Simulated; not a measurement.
Level: r2SCAN, no spin polarisation; 500 eV; 3×3×3 (shifted by 0, 0.5, 0.5 steps) mesh; cold occupations (width 0.1578 eV); the program, fixed geometry.

Computed maps in the lattice plane spanned by a (left to right, 7.11 Å, 22 points from zero) and c (bottom to top, 6.10 Å, 18 points from zero), 72° apart, at height 0.114 along b. The fields are smooth PAW ones with compensation charges, not the true ones near nuclei.

Valence density. Digits on a logarithmic scale: 0 up to 0.03 e/Å³, each further digit a factor of 1.6, 9 from 1.3 e/Å³ up:
```
9999996443211001234456
8999996443221111123345
5899986433333332222234
3567764322345665322122
2234442212468998643211
1111211012479999964321
1100000002479999985432
2110000012369999996433
3211111223357999996443
3211222345655799975433
2211223468986566654333
2111223579999644433222
2111123579999742211111
3322222468999852111122
5554322246798642112234
7887542223555532223345
9999864322233322233457
9999985433211111234457
```

Question: The cell is Si$_{2}$Hg$_{6}$O$_{7}$. Which atoms lie within 0.2 Å of this plane, and where (fractions of a and c)?

Answer: Hg at (0.11, 0.95), Hg at (0.64, 0.57), O at (0.47, 0.27). The whole cell:
```
CELL_PARAMETERS angstrom
5.93673 3.91261 -0.01279
5.96626 -3.95782 -0.05175
2.27655 -0.03677 -5.66440
ATOMIC_POSITIONS crystal
Hg 0.11153 0.11386 0.95433
Hg 0.88968 0.88771 0.04675
Hg 0.36135 0.86934 0.41595
Hg 0.12354 0.64288 0.57900
Hg 0.64241 0.13078 0.57390
Hg 0.87095 0.35577 0.42714
Si 0.65273 0.65319 0.89298
Si 0.35291 0.35391 0.10236
O 0.30358 0.30405 0.88663
O 0.69563 0.69938 0.11654
O 0.47213 0.14297 0.27149
O 0.85803 0.52373 0.72724
O 0.52308 0.85665 0.72434
O 0.14649 0.47782 0.27183
O 0.49983 0.49699 0.00064
```

Origin: a strained cell with displaced atoms, so it need not be a known compound. Caveats: atoms or cell far from equilibrium; wide smearing.

The run behind this (15 atoms in its input) took 1.9 min on 2 threads of Arm Neoverse N1. Command: `dft run input.yaml --threads 2 --pin off --max-ram 2560MiB --backend cpu --events-out ev --progress --plain --runs-dir out`. The host was shared, and the program was a development build.
